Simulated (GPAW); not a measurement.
# CuO (P4_2/mmc) in GPAW: convergence with bands over the usual count

Aim: find how far bands over the usual count must go before the results for CuO settle, at PBE. This setting moves, with any that are tied to it; all else stays.

All numbers are computed with GPAW 26.7.0; they aren't measurements. Logs are shortened: lines on timing, memory, paths and dates and some standing lists are left out, and cuts for length are marked. The log counts tension as positive stress, the text compression.

**1. Starting point**

Symmetry: P4_2/mmc, No. 131, tetragonal system. The conventional cell has a = 3.422 Å, b = 3.422 Å, c = 4.260 Å, α = 90.00°, β = 90.00°, γ = 90.00°. Cu (site symmetry mmm) has 4 O at 2.02 Å as nearest neighbours. O (site symmetry -4m2) is surrounded by 4 Cu at 2.02 Å and 2 O at 2.13 Å.

Measurements of this composition are mostly on another form, of space group No. 15.

**2. With bands over the usual count 0.72**

Contents of run.py:

```python
from ase import Atoms
from ase.dft.bandgap import bandgap
from ase.io import write
from ase.units import GPa
from gpaw import GPAW, PW

atoms = Atoms(['Cu', 'Cu', 'O', 'O'],
              cell=[[3.42205097, 0.0, 0.0],
                    [0.0, 3.42205097, 0.0],
                    [0.0, 0.0, 4.26046148]],
              scaled_positions=[[0.0, 0.5, 0.0],
                                [0.5, 0.0, 0.5],
                                [0.0, 0.0, 0.25],
                                [0.0, 0.0, 0.75]],
              pbc=True)

calc = GPAW(mode=PW(800),
            xc='PBE',
            kpts={'size': (5, 5, 4), 'gamma': True},
            occupations={'name': 'fermi-dirac', 'width': 0.05},
            nbands=24,
            convergence={'density': 1e-05, 'energy': 1e-05},
            maxiter=100,
            txt='gpaw.txt')
atoms.calc = calc
energy = atoms.get_potential_energy()
forces = atoms.get_forces()
stress = atoms.get_stress()
calc.write('gs.gpw')
write('result.traj', atoms)
print(f'Energy: {energy:.6f} eV')
print('Forces (eV/A):')
print(forces.round(4))
print('Stress (GPa):', (stress / GPa).round(3))
print('Fermi level:', round(calc.get_fermi_level(), 4), 'eV')
print(f'Gap: {bandgap(calc)[0]:.4f} eV, direct: {bandgap(calc, direct=True)[0]:.4f} eV')
```

Potentials or basis: GPAW PAW data sets (gpaw-data 1.2.1), pw.

On the command line:

```bash
$ OMP_NUM_THREADS=1 python run.py
```

Run time: 39 s. Hardware: 1 thread of Arm Neoverse V1, shared host; peak memory 0.19 GiB.

Results:

```
Free energy            : -18.5850 eV
Pressure               : -1.7 GPa
Band gap on the k mesh : none (metal or under the smearing width)
```

**3. With bands over the usual count 0.8**

run.py, as its differences from that of step 2:

```diff
@@ -20,3 +20,3 @@
             occupations={'name': 'fermi-dirac', 'width': 0.05},
-            nbands=24,
+            nbands=26,
             convergence={'density': 1e-05, 'energy': 1e-05},
```

Potentials or basis: GPAW PAW data sets (gpaw-data 1.2.1), pw.

On the command line:

```bash
$ OMP_NUM_THREADS=1 python run.py
```

Wall time 41 s (1 thread of Arm Neoverse V1, shared host); peak memory 0.19 GiB.

Results (log left out):

```
Free energy            : -18.5850 eV
Pressure               : -1.7 GPa
Band gap on the k mesh : none (metal or under the smearing width)
```

**4. With bands over the usual count 0.9**

run.py, as its differences from that of step 3:

```diff
@@ -20,3 +20,3 @@
             occupations={'name': 'fermi-dirac', 'width': 0.05},
-            nbands=26,
+            nbands=30,
             convergence={'density': 1e-05, 'energy': 1e-05},
```

On the command line:

```bash
$ OMP_NUM_THREADS=1 python run.py
```

It took 50 s on 1 thread of Arm Neoverse V1, shared host; peak memory 0.2 GiB.

It converged, with:

- Free energy: -18.5850 eV
- Pressure: -1.7 GPa
- Band gap on the k mesh: none (metal or under the smearing width)

**5. With bands over the usual count 1**

run.py, as its differences from that of step 4:

```diff
@@ -20,3 +20,3 @@
             occupations={'name': 'fermi-dirac', 'width': 0.05},
-            nbands=30,
+            nbands=33,
             convergence={'density': 1e-05, 'energy': 1e-05},
```

On the command line:

```bash
$ OMP_NUM_THREADS=1 python run.py
```

Run time: 58 s. Hardware: 1 thread of Arm Neoverse V1, shared host; peak memory 0.2 GiB.

It converged, with:

```
Free energy            : -18.5850 eV
Pressure               : -1.7 GPa
Band gap on the k mesh : none (metal or under the smearing width)
```

**6. With bands over the usual count 1.3**

run.py, as its differences from that of step 5:

```diff
@@ -20,3 +20,3 @@
             occupations={'name': 'fermi-dirac', 'width': 0.05},
-            nbands=33,
+            nbands=42,
             convergence={'density': 1e-05, 'energy': 1e-05},
```

Potentials or basis: GPAW PAW data sets (gpaw-data 1.2.1), pw.

On the command line:

```bash
$ OMP_NUM_THREADS=1 python run.py
```

Wall time 71 s (1 thread of Arm Neoverse V1, shared host); peak memory 0.21 GiB.

Results (log left out):

```
Free energy            : -18.5850 eV
Pressure               : -1.7 GPa
Band gap on the k mesh : none (metal or under the smearing width)
```

**7. With bands over the usual count 1.7**

run.py, as its differences from that of step 6:

```diff
@@ -20,3 +20,3 @@
             occupations={'name': 'fermi-dirac', 'width': 0.05},
-            nbands=42,
+            nbands=55,
             convergence={'density': 1e-05, 'energy': 1e-05},
```

On the command line:

```bash
$ OMP_NUM_THREADS=1 python run.py
```

Run time: 87 s. Hardware: 1 thread of Arm Neoverse V1, shared host; peak memory 0.22 GiB.

The run converged. Its results:

```
Free energy            : -18.5850 eV
Pressure               : -1.7 GPa
Band gap on the k mesh : none (metal or under the smearing width)
```

**8. With bands over the usual count 2.5**

run.py, as its differences from that of step 7:

```diff
@@ -20,3 +20,3 @@
             occupations={'name': 'fermi-dirac', 'width': 0.05},
-            nbands=55,
+            nbands=81,
             convergence={'density': 1e-05, 'energy': 1e-05},
```

Potentials or basis: GPAW PAW data sets (gpaw-data 1.2.1), pw.

On the command line:

```bash
$ OMP_NUM_THREADS=1 python run.py
```

gpaw.txt:

```text
__  _  _
 | _ |_)|_||  |
 |__||  | ||/\| - 26.7.0

Input parameters:
  mode=PW(ecut=800.0),
  convergence={'density': 1e-05, 'energy': 1e-05},
  kpts=MonkhorstPack(size=(5, 5, 4), gamma=True),
  maxiter=100,
  nbands=81,
  occupations=Occupations(name='fermi-dirac', width=0.05),
  xc=XC(name='PBE')

Diagonalizing LCAO Hamiltonian
Converting LCAO to pw mode
   .-------.
  /|       |
 * |       |
 O |       |
 | |       |
 | .-Cu----.
 OCu      /
 *-------*

Atoms  # Å, Bohr magnetons
|   | symbol |        x |        y |        z |    initial magnetic moments |
|---|--------|----------|----------|----------|-----------------------------|
| 0 |     Cu | 0.000000 | 1.711025 | 0.000000 | ( 0.0000,  0.0000,  0.0000) |
| 1 |     Cu | 1.711025 | 0.000000 | 2.130231 | ( 0.0000,  0.0000,  0.0000) |
| 2 |      O | 0.000000 | 0.000000 | 1.065115 | ( 0.0000,  0.0000,  0.0000) |
| 3 |      O | 0.000000 | 0.000000 | 3.195346 | ( 0.0000,  0.0000,  0.0000) |

Unit cell  # Å
| periodic |        x |        y |        z |  lengths |    angles |
|----------|----------|----------|----------|----------|-----------|
|      yes | 3.422051 | 0.000000 | 0.000000 | 3.422051 | 90.000000 |
|      yes | 0.000000 | 3.422051 | 0.000000 | 3.422051 | 90.000000 |
|      yes | 0.000000 | 0.000000 | 4.260461 | 4.260461 | 90.000000 |

Number of symmetries: 8
Symmetry operations  # r_c * U_cc + t_c -> r_c
|   | kind |            matrix            |
|---|------|------------------------------|
| 0 |  E   |  1, 0, 0,  0, 1, 0,  0, 0, 1 |
| 1 |  σ   |  1, 0, 0,  0, 1, 0,  0, 0,-1 |
| 2 |  σ   |  1, 0, 0,  0,-1, 0,  0, 0, 1 |
| 3 |  C2  |  1, 0, 0,  0,-1, 0,  0, 0,-1 |
| 4 |  σ   | -1, 0, 0,  0, 1, 0,  0, 0, 1 |
| 5 |  C2  | -1, 0, 0,  0, 1, 0,  0, 0,-1 |
| 6 |  C2  | -1, 0, 0,  0,-1, 0,  0, 0, 1 |
| 7 |  i   | -1, 0, 0,  0,-1, 0,  0, 0,-1 |

BZ-sampling:
  Number of BZ points: 100
  Number of IBZ points: 27

  Monkhorst-Pack size: [5, 5, 4]
  Monkhorst-Pack shift: [0.0, 0.0, 0.125]

K-points  # in reciprocal-cell coordinates
|     |                                coordinates |     weight |
|-----|--------------------------------------------|------------|
|   0 | (  0.00000000,   0.00000000,   0.00000000) | 0.01000000 |
|   1 | (  0.00000000,   0.00000000,   0.25000000) | 0.02000000 |
|   2 | (  0.00000000,   0.00000000,   0.50000000) | 0.01000000 |
|   3 | (  0.00000000,   0.20000000,   0.00000000) | 0.02000000 |
|   4 | (  0.00000000,   0.20000000,   0.25000000) | 0.04000000 |
|   5 | (  0.00000000,   0.20000000,   0.50000000) | 0.02000000 |
|   6 | (  0.00000000,   0.40000000,   0.00000000) | 0.02000000 |
|   7 | (  0.00000000,   0.40000000,   0.25000000) | 0.04000000 |
|   8 | (  0.00000000,   0.40000000,   0.50000000) | 0.02000000 |
|   9 | (  0.20000000,   0.00000000,   0.00000000) | 0.02000000 |
| ... |                                            |            |
|  26 | (  0.40000000,   0.40000000,   0.50000000) | 0.04000000 |

Plane wave coefficients: 2586
Cutoff: 800.0 eV

Spin-components: 1 (collinear spins)
Bands:           81
Projectors:      22
Spin-degeneracy: 2
Datatype:        complex128

Parallelization:
  kpt:    1
  domain: 1
  band:   1

Density:
  Valence electrons: 34.0
  Components: 1
  Grid points: [24 24 28]
  Charge: 0.0  # |e|

Potential:
  Grid points: [24 24 28]

species:
  Cu:
    name:    Copper
    Z:       29.0
    valence: 11
    core:    18
    charge:  0.0  # [|e|]
    compensation charges:
      type: gauss
      rc: 0.33  # [Å]
      lmax: 2
    cutoffs:
      filter: 2.06  # [Å]
      core: 2.43  # [Å]
    projectors
    | kind |    occ | energy [eV] | rcut [Å] |
    |------|--------|-------------|----------|
    |   4s |  1.000 |      -4.609 |    1.164 |
    |   4p |  0.000 |      -0.698 |    1.164 |
    |   3d | 10.000 |      -5.039 |    1.058 |
    |    s |        |      22.603 |    1.164 |
    |    p |        |      26.513 |    1.164 |
    |    d |        |      22.172 |    1.058 |

    Using partial waves for Cu as LCAO basis

  O:
    name:    Oxygen
    Z:       8.0
    valence: 6
    core:    2
    charge:  0.0  # [|e|]
    compensation charges:
      type: gauss
      rc: 0.21  # [Å]
      lmax: 2
    cutoffs:
      filter: 1.17  # [Å]
      core: 0.83  # [Å]
    projectors
    | kind |    occ | energy [eV] | rcut [Å] |
    |------|--------|-------------|----------|
    |   2s |  2.000 |     -23.961 |    0.688 |
    |   2p |  4.000 |      -9.029 |    0.598 |
    |    s |        |       3.251 |    0.688 |
    |    p |        |      18.182 |    0.598 |
    |    d |        |       0.000 |    0.619 |

    Using partial waves for O as LCAO basis

Reference energy: -94124.608285  # eV

eigensolver:
  PPCG
  Converge bands: occupied
  niter=2

density mixing:
  MSR1-Mixer
  Pratt-step length: 0.05
  Maximum mixing coefficient: 0.75
  Old densities: 10
  SVD Regularization: 0.005
  Good broyden scale: 1.0
  Trust region scale: 1.0
  Backstep threshold: 4.0
  History deletion threshold: 6.0
  Fourier metric: weight=20.0, sigma=0.015

occupation numbers:
  Fermi-Dirac:
    width: 0.0500  # eV

poisson solver:
  ecut: 6400.0  # eV

xc functional:
  name: PBE with 2 nearest neighbor stencil

convergence criteria:
- Maximum integral of absolute [dens]ity change: 1e-05 electrons / valence electron
- Maximum [total energy] change in last 3 cyles: 1e-05 eV / valence electron
- Maximum integral of absolute [eigenst]ate change: 4e-08 eV^2 / valence electron
maximum number of iterations: 100

SCF iterations
|iter     | |      energy | eigst |  dens |
|---------|-|-------------|-------|-------|
|iter:   1| |  -25.059829 | +0.53 |       |
|iter:   2| |  -21.999484 | -1.58 | -0.85 |
|iter:   3| |  -19.117090 | -2.16 | -0.96 |
|iter:   4| |  -18.613133 | -3.25 | -1.33 |
|iter:   5| |  -18.594008 | -3.73 | -1.72 |
|iter:   6| |  -18.597612 | -4.29 | -2.04 |
|iter:   7| |  -18.577812 | -4.75 | -2.08 |
|iter:   8| |  -18.577759 | -6.43 | -2.91 |
|iter:   9| |  -18.577742c| -6.14 | -3.09 |
|iter:  10| |  -18.577742c| -8.45c| -4.24 |
|iter:  11| |  -18.577742c| -7.60c| -4.67 |
|iter:  12| |  -18.577742c| -8.98c| -5.43c|

Converged in 12 steps
Energy contributions relative to reference atoms: (reference = -94124.608285)

Energy contributions:
  Kinetic:          -4.915175
  Coulomb:          -1.942630
  Zero:              0.593570
  External:          0.000000
  Xc:              -12.306275
  Entropy:          -0.014462
  Spinorbit:         0.000000
  ----------------------------
  Free energy:     -18.584973
  Extrapolated:    -18.577742

dipole moment: (-26.664825, -26.664825, -9.188048)  # |e|*Ang

Fermi level: 4.619
Eigenvalues  # (at kpt = [0.000, 0.000, 0.000])
| band index |      eig [eV] | occ [0-2] |
|------------|---------------|-----------|
|          0 |       -15.400 |     2.000 |
|        ... |               |           |
|          7 |         1.040 |     2.000 |
|          8 |         1.897 |     2.000 |
|          9 |         2.152 |     2.000 |
|         10 |         2.328 |     2.000 |
|         11 |         2.439 |     2.000 |
|         12 |         2.439 |     2.000 |
|         13 |         2.468 |     2.000 |
|         14 |         3.425 |     2.000 |
|         15 |         5.064 |     0.000 |
|         16 |         5.174 |     0.000 |
|         17 |         5.334 |     0.000 |
|         18 |         5.334 |     0.000 |
|         19 |        10.801 |     0.000 |
|         20 |        11.862 |     0.000 |
|         21 |        14.307 |     0.000 |
|         22 |        15.888 |     0.000 |
|        ... |               |           |
|         80 |        66.322 |     0.000 |

No gap
No difference between direct/indirect transitions

Forces  # eV/Ang
|        x |       y |        z |
|----------|---------|----------|
| -0.00000 | 0.00000 |  0.00000 |  # Cu   0
|  0.00000 | 0.00000 |  0.00000 |  # Cu   1
|  0.00000 | 0.00000 |  0.00000 |  # O    2
|  0.00000 | 0.00000 | -0.00000 |  # O    3

Stress tensor  # eV/Ang^3
|        x |        y |         z |
|----------|----------|-----------|
| 0.086393 | 0.000000 |  0.000000 |
| 0.000000 | 0.086394 |  0.000000 |
| 0.000000 | 0.000000 | -0.141386 |

# Writing to gs.gpw (mode='')
```

Run time: 2.1 min. Hardware: 1 thread of Arm Neoverse V1, shared host; peak memory 0.26 GiB.

What came out:

- Free energy: -18.5850 eV
- Pressure: -1.7 GPa
- Band gap on the k mesh: none (metal or under the smearing width)

**9. The series at a glance**

```csv
bands over the usual count,"energy less the tightest run, at zero smearing (meV/atom)",SCF cycles,CPU time (s),peak memory (GiB)
0.72,0.00,13,39,0.19
0.8,0.00,12,41,0.19
0.9,0.00,13,50,0.2
1,0.00,13,58,0.2
1.3,0.00,13,71,0.21
1.7,0.00,12,87,0.22
2.5,0.00,12,130,0.26
```

Against the tightest run, the energy stays within 1 meV/atom from 0.72 on. The tightest run that finished is the yardstick and may itself not be fully converged.

Caveats: all runs use coarse meshes; with this Cu data set, volumes or pressures lay over 1.5 % or 2 GPa off other programs in two to four cells of ten; the run has no spin polarisation; semilocal functionals often make such compounds metallic where correlation or magnetic order opens a gap, which also shifts bond lengths.
